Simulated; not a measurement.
A MoS₂ bilayer, stacking AA, 6 atoms and 52 valence electrons in a cell of about 378 Å³, was run 10 times in a plane-wave code, each time on 4 threads of Arm Neoverse V2, with other jobs on the host.

| run | k mesh | irreducible k | cutoff (eV) | plane waves | bands | SCF iterations | wall time | peak host memory (GiB) |
| --- | --- | --- | --- | --- | --- | --- | --- | --- |
| relaxation, PBE-D3(BJ) | 12×12×1 | 19 | 420 | 7237 | 32 | 69 | 50 s | 0.81 |
| relaxation, r2SCAN+rVV10 | 12×12×1 | 19 | 500 | 9537 | 32 | 50 | 110 s | 1.7 |
| bands, PBE | 12×12×1 | 19 | 420 | 7381 | 31 | 9 | 10 s | 0.72 |
| single point, r2SCAN | 12×12×1 | 19 | 500 | 9537 | 31 | 9 | 16 s | 1.3 |
| single point, HSE06 | 6×6×1 | 7 | 420 | 7381 | 31 | 23 | 110 s | 4.9 |
| single point, PBE+SOC | 12×12×1 | 19 | 420 | 7381 | 62 | 10 | 54 s | 2.3 |
| single point, PBE0 | 6×6×1 | 7 | 420 | 7381 | 31 | 24 | 110 s | 4.9 |
| single point, LDA | 12×12×1 | 19 | 420 | 7381 | 31 | 9 | 6.8 s | 0.67 |
| relaxation, PBE-D4 | 12×12×1 | 19 | 420 | 7237 | 32 | 40 | 22 s | 0.72 |
| single point, Hartree-Fock | 6×6×1 | 7 | 420 | 7381 | 31 | 47 | 2.6 min | 4.9 |

The slowest run (single point, Hartree-Fock) took about 23 times as long as the quickest (single point, LDA).

Only the levels marked +SOC include spin-orbit coupling.
